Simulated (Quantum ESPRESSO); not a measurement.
This Quantum ESPRESSO 7.5 run on TaTeI2 needs a look.

File pw.in:

```
&CONTROL
  calculation = 'scf'
  prefix = 'pwscf'
  outdir = './tmp'
  pseudo_dir = './pseudo'
  tprnfor = .true.
  tstress = .true.
  disk_io = 'low'
/
&SYSTEM
  ibrav = 0
  nat = 4
  ntyp = 3
  ecutwfc = 90
  nbnd = 30
  input_dft = 'pw91'
  occupations = 'smearing'
  smearing = 'mv'
  degauss = 0.01469973
  vdw_corr = 'grimme-d2'
  nspin = 2
  noncolin = .true.
/
&ELECTRONS
  conv_thr = 8d-10
  electron_maxstep = 60
  mixing_beta = 0.5
/
ATOMIC_SPECIES
Ta   180.9479 Ta.upf
Te   127.6000 Te.upf
I    126.9045 I.upf
CELL_PARAMETERS angstrom
   4.5027386400    0.0000000000    0.0000000000
   0.0000000000    4.5027386400    0.0000000000
   0.0000000000    0.0000000000    6.3559877000
ATOMIC_POSITIONS crystal
Ta     0.0000000000    0.0000000000    0.0000000000
Te     0.5000000000    0.5000000000    0.5000000000
I      0.0000000000    0.0000000000    0.5000000000
I      0.5000000000    0.5000000000    0.0000000000
K_POINTS automatic
6 6 4 0 0 0
```

Potentials or basis: PseudoDojo 0.5 SR PBE standard.

Run with:

```console
$ OMP_NUM_THREADS=1 pw.x -in pw.in > pw.out
```

pw.out:

```text
This program is part of the open-source Quantum ESPRESSO suite
     for quantum simulation of materials; please cite
         "P. Giannozzi et al., J. Phys.:Condens. Matter 21 395502 (2009);
         "P. Giannozzi et al., J. Phys.:Condens. Matter 29 465901 (2017);
         "P. Giannozzi et al., J. Chem. Phys. 152 154105 (2020);
     in publications or presentations arising from this work. More details at

 %%%%%%%%%%%%%%%%%%%%%%%%%%%%%%%%%%%%%%%%%%%%%%%%%%%%%%%%%%%%%%%%%%%%%%%%%%%%%%
     Error in routine iosys (1):
     noncolin .and. nspin==2 are conflicting flags
 %%%%%%%%%%%%%%%%%%%%%%%%%%%%%%%%%%%%%%%%%%%%%%%%%%%%%%%%%%%%%%%%%%%%%%%%%%%%%%

     stopping ...
```

What happened, and what is wrong with the input?

The program refused the input. The input holds a flaw that was put in on purpose: collinear and non-collinear spin both asked (nspin = 2; noncolin = yes).

The PW91+D2 band structure behind this (4 atoms in its input) lasted 0.02 s of wall time on one thread of AMD EPYC 9R14 (Zen 4). The host was shared, so the time is rough.
